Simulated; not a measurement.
Method: DFT PBE, scalar-relativistic, plane waves, PAW. Settings: cutoff 420 eV, Γ-centred meshes spaced at most about 0.3 Å⁻¹, and about 0.25 Å⁻¹ or finer for metals (2π included), Gaussian smearing. Cells run with spin keep no moment; the others have no spin polarisation.

Each guess is relaxed in cell and atoms at zero pressure, on a coarse mesh first where it starts far from rest and then on a converged one. The steps can't lower the symmetry of the start, but it can rise. Energies are static (0 K, no zero-point motion).

Two unrelaxed guesses for ScGaTe3:

A.

```
Sc Ga Te
1.0
     5.42454    0.00000    0.00000
     0.00000    5.42454    0.00000
     0.00000    0.00000    5.42454
Sc Ga Te
1 1 3
Cartesian
  0.0000 0.0000 0.0000
  2.7123 2.7123 2.7123
  2.7123 0.0000 0.0000
  0.0000 2.7123 0.0000
  0.0000 0.0000 2.7123
```

B.

```
Sc Ga Te
1.0
     3.41991   -3.46119    0.00000
     3.41991    3.46119    0.00000
     0.00000    0.00000    4.87250
Sc Ga Te
1 1 3
Direct
  0.50000 0.50000 0.00000
  0.00000 0.00000 0.50000
  0.00000 0.00000 0.00000
  0.00000 0.50000 0.50000
  0.50000 0.00000 0.50000
```

Question: Which guess leads to the lower structure, and by how much?

Answer: A ends lower, by 286 meV/atom. A: Pm-3m at 31.9 Å³/atom → Pm-3m at 35.1 Å³/atom; B: Cmmm at 23.1 Å³/atom → Cmmm at 31.7 Å³/atom. Counting Te atoms around Ga and Sc (those within 1.25 times the shortest such distance or 1.15 times the sum of covalent radii, 1.27 where that leaves under three; the shortest distance is added where it exceeds 1.18 times the sum of covalent radii), the end of A has Sc 6, Ga 12 from 4.0 Å and the end of B has Sc 2, Ga 6. The end of B holds Te–Te chains (shortest 3.02 Å); in the end of A the shortest Te–Te distance is 3.96 Å. End of A. Conventional cell: a = 5.599 Å. Sc has 6 Te at 2.80 Å; Ga is surrounded by 12 Te at 3.96 Å (long against the sum of covalent radii); Te has 2 Sc at 2.80 Å, 4 Ga at 3.96 Å and 8 Te at 3.96 Å. End of B. Conventional cell: a = 6.046 Å, b = 9.481 Å, c = 5.537 Å. Sc is surrounded by 2 Te at 3.02 Å; Ga has 6 Te at 2.77–2.81 Å; around Te on a site of symmetry mmm lie 2 Ga at 2.77 Å and 2 Sc at 3.02 Å; 1 more site not described.

Ends held by symmetry can be saddle points. Neither end is the lowest form computed: that has space group P4/mmm (No. 123) and lies 133 meV/atom below the better end. Spin–orbit coupling, which can matter for Te, is left out. Ga stands nearly free of neighbours here, and without spin polarisation the energy of such atoms comes out too high. Some structure types and database cells were kept out of the candidates from the start, so a known form may be missing.
